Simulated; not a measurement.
The calculation used an electronic-structure code, DFT PBE, scalar-relativistic, plane waves, PAW. All cells share a 420 eV cutoff and Γ-centred k meshes spaced at most about 0.3 Å⁻¹ (about 0.25 or finer for metals, 2π included). No spin polarisation.

These are static total energies at zero pressure.

Question: Which of these relaxed structures of HfSnTeS₃ is the lowest in energy?
A.

```cif
data_structure
_symmetry_space_group_name_H-M 'P-6m2'
_symmetry_Int_Tables_number 187
_cell_length_a 5.2679
_cell_length_b 5.2679
_cell_length_c 5.8284
_cell_angle_alpha 90.000
_cell_angle_beta 90.000
_cell_angle_gamma 120.000
_cell_volume 140.07
loop_
_atom_site_label
_atom_site_type_symbol
_atom_site_symmetry_multiplicity
_atom_site_Wyckoff_symbol
_atom_site_fract_x
_atom_site_fract_y
_atom_site_fract_z
_atom_site_occupancy
Hf1 Hf 1 e 0.66667 0.33333 0.00000 1
Sn1 Sn 1 a 0.00000 0.00000 0.00000 1
Te1 Te 1 c 0.33333 0.66667 0.00000 1
S1 S 3 k 0.16937 0.33874 0.50000 1
```

B.

```cif
data_structure
_symmetry_space_group_name_H-M 'P-6m2'
_symmetry_Int_Tables_number 187
_cell_length_a 7.0771
_cell_length_b 7.0771
_cell_length_c 5.0576
_cell_angle_alpha 90.000
_cell_angle_beta 90.000
_cell_angle_gamma 120.000
_cell_volume 219.38
loop_
_atom_site_label
_atom_site_type_symbol
_atom_site_symmetry_multiplicity
_atom_site_Wyckoff_symbol
_atom_site_fract_x
_atom_site_fract_y
_atom_site_fract_z
_atom_site_occupancy
Hf1 Hf 1 b 0.00000 0.00000 0.50000 1
Sn1 Sn 1 e 0.66667 0.33333 0.00000 1
Te1 Te 1 f 0.66667 0.33333 0.50000 1
S1 S 3 j 0.87043 0.12957 0.00000 1
```

Answer: B. The other, A, lies 209 meV/atom higher. Forms: B P-6m2; A P-6m2. Counting S or Te atoms around Hf and Sn (for each partner element, those within 1.25 times its shortest distance or 1.15 times the sum of covalent radii, where it is the nearest in units of that sum or under 1.3): B has Hf 6, Sn 5; A has Hf 3, Sn 3. Both come from invented guesses. The lowest form computed isn't among them: it has space group Pmmm (No. 47), 25.9 Å³/atom and lies 0.67 eV/atom below the best shown. Even the lowest of the cells shown lies +0.38 eV/atom against the elements.

These runs have no spin–orbit coupling, which can matter for Hf and Te. Cells relaxed within their symmetry can be saddle points. Some candidate types were left out of the draw beforehand, so a known form may be missing.
